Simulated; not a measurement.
## C started midway between two neighbours in chalcopyrite CuAlS2, 65 atoms, charge 0

These are results of an electronic-structure code, DFT, PBEsol, PAW, plane waves, not measurements.

Command:

```sh
dft run in.yaml --threads 8 --pin off --max-ram 118750MiB --runs-dir r --events-out ev --progress --plain --backend cuda --devices 0,
```

The input less its lattice and atoms:

```yaml
crystal:
  symmetry: { detect: false }
kpoints:
  mp_grid: { grid: [1, 1, 1], shift: [0.25, 0.25, 0.25] }
hamiltonian:
  xc: pbesol
scf:
  occupations: { method: fermi_dirac, width: 0.01 }
relax:
  f_tol: 0.03
  max_steps: 80
  escape_saddle: false
  adjacent_minimum: "off"
output:
  forces: true
  eigenvalues: true
  populations: true
```

Start:

```
Cu Al S C
1.0
    10.50942   -0.00002   -0.00002
    -0.00002   10.50942   -0.00002
    -0.00002   -0.00002   10.46049
Cu Al S C
16 16 32 1
Direct
  0.00045 0.00122 0.99831
  0.00076 0.50139 0.00427
  0.49747 0.99941 0.00275
  0.49711 0.50121 0.99805
  0.00377 0.24910 0.24780
  0.99788 0.74688 0.25148
  0.50253 0.24921 0.24872
  0.49922 0.75095 0.24570
  0.24950 0.00073 0.75187
  0.24913 0.50456 0.74903
  0.75151 0.00169 0.75228
  0.75175 0.50004 0.74816
  0.25273 0.25150 0.50481
  0.24727 0.75172 0.50039
  0.75041 0.25031 0.49739
  0.74950 0.74893 0.49737
  0.00257 0.99878 0.50206
  0.99816 0.50131 0.50298
  0.50038 0.99613 0.49728
  0.45988 0.46534 0.46522
  0.24997 0.99469 0.25344
  0.25034 0.49826 0.25303
  0.74944 0.00343 0.24938
  0.75006 0.50068 0.24795
  0.24710 0.25295 0.99909
  0.25271 0.75055 0.00260
  0.75147 0.24777 0.99941
  0.74862 0.74934 0.00029
  0.99724 0.24986 0.75148
  0.00294 0.75079 0.75307
  0.50202 0.24998 0.74574
  0.49941 0.74998 0.74795
  0.12712 0.12332 0.12391
  0.12408 0.62912 0.12869
  0.62462 0.12258 0.12343
  0.62334 0.62317 0.12472
  0.12334 0.12783 0.62379
  0.12378 0.62764 0.62832
  0.62399 0.12384 0.62318
  0.65884 0.65935 0.65911
  0.37357 0.37558 0.12414
  0.37130 0.87397 0.12693
  0.87415 0.37555 0.12318
  0.87412 0.87657 0.12432
  0.37225 0.12423 0.37664
  0.37333 0.62369 0.37615
  0.87483 0.12532 0.37826
  0.87451 0.62282 0.37430
  0.12411 0.38088 0.37519
  0.12579 0.87521 0.37984
  0.62649 0.37586 0.37446
  0.62394 0.87958 0.37636
  0.12697 0.37431 0.87552
  0.12596 0.87721 0.87479
  0.62872 0.37235 0.87201
  0.62403 0.87537 0.87372
  0.37633 0.37438 0.62324
  0.37328 0.87719 0.62542
  0.87382 0.37508 0.62171
  0.87402 0.87313 0.62542
  0.37419 0.12750 0.87151
  0.37723 0.62552 0.87460
  0.87391 0.12466 0.87736
  0.87513 0.62714 0.87629
  0.56244 0.56635 0.56194
```

Steps:

```
 step  energy less the first (eV)  largest force component (eV/Å)
start                       0.000                           2.748
    1                      -1.368                           1.825
    2                      -2.120                           1.286
    3                      -2.842                           1.260
    4                      -3.164                           1.076
    5                      -3.434                           0.355
    6                      -3.451                           0.228
    7                      -3.469                           0.073
    8                      -3.473                           0.034
    9                      -3.474                           0.033
   10                      -3.475                           0.021
```

A structure on the way, about -2.12 eV from the start:

```xyz
65
Lattice="10.5094 0.0000 0.0000 0.0000 10.5094 0.0000 0.0000 0.0000 10.4605" Properties=species:S:1:pos:R:3 pbc="T T T"
Cu    0.0012    0.0030   10.4519
Cu    0.0084    5.2354    0.0459
Cu    5.2093    0.0294    0.0481
Cu    5.2246    5.2694   10.4524
Cu    0.0241    2.6117    2.5943
Cu   10.4845    7.8554    2.6170
Cu    5.2263    2.5829    2.5558
Cu    5.2521    7.8772    2.5678
Cu    2.6497   10.5024    7.8514
Cu    2.5998    5.2885    7.8460
Cu    7.8843    0.0090    7.8867
Cu    8.0021    5.2155    7.9242
Cu    2.6179    2.5973    5.2393
Cu    2.6006    7.8853    5.2107
Cu    7.8843    2.6056    5.2025
Cu    7.9720    7.9462    5.1884
Al    0.0209    0.0230    5.2154
Al   10.4958    5.2589    5.2336
Al    5.2449   10.4988    5.2183
Al    5.0082    5.0335    5.0150
Al    2.6092   10.4927    2.6158
Al    2.5572    5.2523    2.5421
Al    7.8824    0.0133    2.6069
Al    7.8440    5.2219    2.6029
Al    2.6051    2.6233   10.4420
Al    2.6376    7.8784   10.4481
Al    7.8768    2.6242   10.4556
Al    7.8559    7.9198    0.0134
Al   10.4983    2.6238    7.8467
Al    0.0200    7.8951    7.8594
Al    5.2630    2.5953    7.8265
Al    5.2609    7.8905    7.8333
S     1.3205    1.2986    1.2974
S     1.2860    6.6049    1.2810
S     6.5806    1.2985    1.2862
S     6.5692    6.5569    1.2919
S     1.2956    1.3120    6.5473
S     1.2940    6.5707    6.5353
S     6.5660    1.2883    6.5248
S     7.1029    6.9647    6.9495
S     3.9040    3.9332    1.2792
S     3.9153    9.1882    1.3133
S     9.1803    3.9266    1.3053
S     9.1863    9.2040    1.3140
S     3.9184    1.2863    3.9089
S     3.8418    6.5550    3.8131
S     9.1991    1.3041    3.9122
S     9.1741    6.5370    3.9022
S     1.2946    3.9553    3.9117
S     1.2971    9.1940    3.9210
S     6.5675    3.8274    3.8215
S     6.5582    9.1963    3.9095
S     1.2964    3.9346    9.1446
S     1.3273    9.2037    9.1505
S     6.5627    3.9276    9.1359
S     6.5213    9.2519    9.2177
S     3.8696    3.8592    6.5818
S     3.9458    9.1811    6.5171
S     9.1924    3.9162    6.5142
S     9.2507    9.2564    6.5553
S     3.9312    1.3276    9.1473
S     3.9461    6.5737    9.1335
S     9.1966    1.3213    9.1595
S     9.2484    6.6135    9.2371
C     5.8755    6.2112    6.1576
```

End:

```xyz
65
Lattice="10.5094 0.0000 0.0000 0.0000 10.5094 0.0000 0.0000 0.0000 10.4605" Properties=species:S:1:pos:R:3 pbc="T T T"
Cu   10.4797    0.0070    0.0026
Cu    0.0272    5.1757    0.0676
Cu    5.2467   10.4740   10.4460
Cu    5.2203    5.2600   10.4327
Cu   10.5063    2.6168    2.6142
Cu   10.4835    7.9252    2.5612
Cu    5.2620    2.6500    2.6183
Cu    5.2403    7.8646    2.6221
Cu    2.6243    0.0371    7.8894
Cu    2.5703    5.2261    7.8414
Cu    7.8132   10.4794    7.8601
Cu    8.2145    5.0485    8.0475
Cu    2.6215    2.6111    5.1929
Cu    2.5631    7.8959    5.2046
Cu    7.8191    2.6011    5.1976
Cu    8.1608    8.0530    5.0358
Al    0.0245    0.0578    5.1818
Al   10.4846    5.2317    5.2126
Al    5.2080   10.4934    5.2240
Al    5.1778    5.2957    5.2542
Al    2.6168   10.5041    2.5880
Al    2.6070    5.2407    2.5971
Al    7.8482   10.5019    2.5864
Al    7.8244    5.2295    2.5807
Al    2.6168    2.6174   10.4553
Al    2.5885    7.8736    0.0168
Al    7.8466    2.6001   10.4410
Al    7.8078    7.8803   10.4008
Al    0.0057    2.5555    7.8435
Al    0.0150    7.8967    7.8435
Al    5.2271    2.6307    7.8135
Al    5.0857    7.8173    7.7575
S     1.3009    1.3034    1.2908
S     1.2922    6.5581    1.3213
S     6.5340    1.3007    1.2906
S     6.5367    6.5578    1.2776
S     1.3326    1.3043    6.5255
S     1.2649    6.5529    6.5176
S     6.5227    1.2907    6.5223
S     7.5207    6.8254    6.8330
S     3.9177    3.9308    1.2936
S     3.9165    9.1771    1.3035
S     9.1400    3.8922    1.3085
S     9.1215    9.1873    1.2582
S     3.9347    1.2957    3.8851
S     3.8715    6.5668    3.8927
S     9.1543    1.3044    3.8894
S     9.2291    6.5070    3.8117
S     1.2976    3.9331    3.9063
S     1.2737    9.2150    3.8770
S     6.5234    3.9809    3.9439
S     6.5524    9.1847    3.9173
S     1.2792    3.8899    9.1489
S     1.3015    9.2026    9.1620
S     6.5577    3.9390    9.1283
S     6.4565    9.1245    9.0824
S     3.8873    3.9103    6.5287
S     3.8369    9.2419    6.5044
S     9.2380    3.8154    6.4801
S     9.2644    9.2979    6.5509
S     3.9507    1.3306    9.1633
S     3.8377    6.5484    9.1701
S     9.1488    1.2870    9.1357
S     9.3054    6.5858    9.2690
C     5.9078    6.5639    6.5140
```

The calculation finished and met its thresholds.

Time: 16 s of wall time on one NVIDIA GB300 with 8 processor threads, on a host shared with other runs; peak host memory 2 GiB.

Q: How much energy did the relaxation gain, and which atom moved most?

A: 3.47 eV in 10 steps, from a start with small random displacements (neighbours that lie too close to an added atom are first pushed off); atom 65 (C) moved 0.88 Å, the median atom 0.07 Å (drift of the whole cell removed).

The one k point has no symmetry partners, which can distort the end along one axis.
